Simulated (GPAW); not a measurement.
Runs of GPAW 26.7.0 on TiS. The structure is hexagonal, space group P-6m2 (No. 187). Conventional cell: a = 3.609 Å, b = 3.609 Å, c = 3.522 Å, α = 90.00°, β = 90.00°, γ = 120.00°. Around Ti (site symmetry -6m2) lie 6 S at 2.73 Å. Around S (site symmetry -6m2) lie 6 Ti at 2.73 Å. The cell comes from a database or a generator and needn't be the stable form of this composition.

```csv
start of the occupation matrix,cycles with the matrix held,gap on the mesh (eV),pressure (GPa),moment (μB),largest force (eV/Å)
random,8,0.24,-4.6,2.00,0.19
random,9,(a),-4.6,2.00,0.18
z2_x2y2_first,15,0.48,-4.6,2.00,0.18
random,12,0.48,-4.6,2.00,0.18
```

Alike in all rows: task single point from a typed occupation; level PBEsol+U; potentials or basis PAW data sets generated in the run's folder for this functional, pw; spin collinear, ferromagnetic start; Ti d U = 4 eV; cell as given; k mesh 6 × 6 × 5; cutoff (eV) 600; smearing gaussian 0.05 eV.

Task: Estimate the missing entries.

Result: (a) 0.28.

Caveats: the occupation matrix was held by a function in the script for the first cycles and then freed; the end state hangs on it; an odd mesh through Γ misses points on the zone boundary, where band edges often lie.

Run times: 4 timed runs behind this (inputs of 2 atoms) needed 6.3 to 11 min of wall time each, on one thread of Arm Neoverse V2 or Intel Xeon Platinum 8259CL (Skylake/Cascade Lake). The hosts were shared with other jobs, which can slow a run.
